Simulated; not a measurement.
All numbers below come from DFT PBE, scalar-relativistic, plane waves, PAW. Cutoff 420 eV, Γ-centred meshes of about 0.25 Å⁻¹ or finer for metals and 0.3 Å⁻¹ for insulators (2π included), Gaussian smearing. No spin polarisation.

Relaxed structures of Zr3TiB4, with energies over the first row. Coordination counts B atoms around Ti and Zr (those within 1.25 times the shortest such distance or 1.15 times the sum of covalent radii, 1.27 where that leaves under three; a plus sign parts nearer from farther groups; a slash parts the counts of unlike sites).

| # | form | sites | V (Å³/atom) | coordination | ΔE (meV/atom) |
| --- | --- | --- | --- | --- | --- |
| 1 | Cmmm | Zr 4e, 2c; Ti 2d; B 4g, 4j | 14.0 | Zr 6, Ti 6 | 0 |
| 2 | I4/mmm | Zr 2b, 4d; Ti 2a; B 4e, 4c | 14.0 | Zr 6, Ti 6 | 10 |

A further structure, relaxed alike:

```
CELL_PARAMETERS angstrom
4.39917 0.00000 0.00000
0.00000 4.39917 0.00000
0.00000 0.00000 5.94303
ATOMIC_POSITIONS crystal
Zr 0.00000 0.00000 0.76417
Zr 0.50000 0.50000 0.50000
Zr 0.00000 0.00000 0.23583
Ti 0.50000 0.50000 0.00000
B 0.00000 0.50000 0.30255
B 0.50000 0.00000 0.99650
B 0.00000 0.50000 0.00350
B 0.50000 0.00000 0.69745
```

Task: Place it among the others.

Result: It is the highest, 187 meV/atom above row 1, with space group P-4m2 (No. 115) and 14.4 Å³/atom. Counting B atoms around Ti and Zr, this cell has Zr 4/2+4, Ti 4 and row 1 has Zr 6, Ti 6. This cell holds B–B pairs (shortest 1.78 Å); in row 1 the shortest B–B distance is 3.19 Å. Zr on a site of symmetry 2mm is surrounded by 2 B at 2.24 Å, 4 B at 2.60–2.62 Å, 1 Zr at 2.80 Å, 1 Zr at 3.14 Å and 4 Ti at 3.41 Å; Zr on a site of symmetry -4m2 is surrounded by 4 B at 2.49 Å and 2 Ti at 2.97 Å; Ti is surrounded by 4 B at 2.20 Å, 4 B at 2.84 Å, 2 Zr at 2.97 Å and 8 Zr at 3.41 Å; B on its first site has 1 B at 1.78 Å, 2 Zr at 2.24 Å and 2 Zr at 2.49 Å; 1 more site not described.

For metals, differences of a few meV/atom aren't resolved. Trial moments fell under 0.15 μB along the way in Cmmm, I4/mmm and P-4m2; another start might hold them. With atoms moved at random, row 1 and row 2 came back. The further cell had no clear such test and can be a saddle point.

Wall time of the runs, where recorded: PBE single point (3 runs, 8 atoms), 15 to 18 s each on one thread; PBE cell relaxation (3 runs, 8 atoms), 48 to 76 s each on one thread; PBE phonon run, 3.7 min on 3 threads. They ran on Intel Xeon 6975P-C (Granite Rapids). Launch command of the longest: `dft run input.yaml --threads 3 --pin off --max-ram 7680MiB --backend cpu --events-out ev --progress --plain --runs-dir out`. Each time covers all that its run computed. The hosts were shared, so the times are rough. The program was a development build.
